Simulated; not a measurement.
The calculation used an electronic-structure code, DFT PBE, scalar-relativistic, plane waves, PAW. Settings: cutoff 420 eV, Γ-centred meshes spaced at most about 0.3 Å⁻¹, and about 0.25 Å⁻¹ or finer for metals (2π included), Gaussian smearing. No spin polarisation.

These are static total energies at zero pressure.

Question: Which of these relaxed structures of Tl₂F is the lowest in energy?
1. Space group P4/mmm (No. 123), tetragonal, a = 6.689 Å, c = 5.915 Å. Tl is surrounded by 2 F at 2.62 Å, 2 Tl at 3.20 Å and 2 Tl at 3.49 Å; around F lie 4 Tl at 2.62 Å, 1 F at 2.64 Å and 1 F at 3.27 Å.
2. Space group Fd-3m (No. 227), cubic, a = 8.960 Å. Around Tl lie 6 Tl at 3.17 Å and 6 F at 3.71 Å; around F lie 12 Tl at 3.71 Å and 4 F at 3.88 Å (long against the sum of covalent radii).
3. Space group P6/mmm (No. 191), hexagonal, a = 5.214 Å, c = 3.284 Å. Tl is surrounded by 3 Tl at 3.01 Å, 2 Tl at 3.28 Å and 6 F at 3.43 Å; F is surrounded by 2 F at 3.28 Å and 12 Tl at 3.43 Å (long against the sum of covalent radii).
4. Space group P6/mmm (No. 191), hexagonal, a = 5.217 Å, c = 3.467 Å. Tl is surrounded by 3 Tl at 3.01 Å, 3 F at 3.01 Å and 2 Tl at 3.47 Å; around F lie 6 Tl at 3.01 Å and 2 F at 3.47 Å (long against the sum of covalent radii).

Answer: 1. The next of these, cell 4, lies 74 meV/atom higher. Counting F atoms around Tl (those within 1.25 times the shortest such distance or 1.15 times the sum of covalent radii, 1.27 where that leaves under three; the shortest distance is added where it exceeds 1.18 times the sum of covalent radii): cell 1 has Tl 2 from 2.6 Å; cell 4 has Tl 3 from 3.0 Å; cell 3 has Tl 6 from 3.4 Å; cell 2 has Tl 6 from 3.7 Å. All come from invented guesses. The lowest form computed isn't among them: it has space group P4/mmm (No. 123), 25.9 Å³/atom and lies 168 meV/atom below the best shown.

No dispersion correction is applied, so the spacing and binding between layers, chains or molecules are poorly described (P4/mmm), and this can change margins and order among such cells. These runs have no spin–orbit coupling, which can matter for Tl. In P6/mmm at 27.2 Å³/atom, P6/mmm at 25.8 Å³/atom an odd number of electrons in the primitive cell allows no gap without spin; a larger cell or a magnetic state could open one. Cells relaxed within their symmetry can be saddle points. Some structure types and database cells were kept out of the candidates from the start, so a known form may be missing.
